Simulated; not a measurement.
YbBi

```
Yb Bi
1.0
     0.00000    3.19943    3.19943
     3.19943    0.00000    3.19943
     3.19943    3.19943    0.00000
Yb Bi
1 1
Direct
  0.00000 0.00000 0.00000
  0.50000 0.50000 0.50000
```

Atom numbers follow the list: Yb1, Bi2.

The cell was built from the rocksalt type and relaxed in the same program, and has space group Fm-3m; it needn't be a known or the stable phase.

Semilocal functionals without a Hubbard term describe localised f shells poorly; where the shell is localised, the real material differs.

No spin–orbit coupling, which matters for the heavy atoms here.

All numbers are computed: DFT, PBE, all-electron LAPW, scalar-relativistic; DFT, PBE, PAW with the program's default frozen-core files, scalar-relativistic.

For LAPW: a Γ-centred 10×10×10 k mesh, Fermi–Dirac smearing of 0.08 eV, basis error target 1 meV/atom, no spin polarisation. PAW takes a cutoff of 420 eV at this cell. The runs share mesh, smearing and spin set-up. Values come from LAPW unless marked.

* Density of states at the Fermi level (0.2 eV bin): 2.69 states/eV per cell
* Bader charges (from the PAW run): Yb1 +1.34, Bi2 -1.34 e
* Pressure at this cell: 0.01 GPa
* Volume per atom: 32.75 Å³

Question: Give the computed value. Löwdin charges (with 0.04 e of the cell spilling out of the atomic basis, so their sizes and signs hang on that basis).

Answer: Yb1 0.08, Bi2 -0.04 e.

Question: Band gap: what does the calculation give?

Answer: none: with an odd electron count and no spin polarisation the bands can't all be full, a metal in this set-up (spin order or a larger cell could open a gap).

Of two timed runs behind this (inputs of 2 atoms), the shorter needed 17 s of wall time and the longer 40 s, on one thread (processor not recorded). Launch command: `dft run input.yaml --threads 1 --pin off --max-ram 2048MiB --backend cpu --events-out ev --progress --plain --runs-dir out`. The program was a development build.
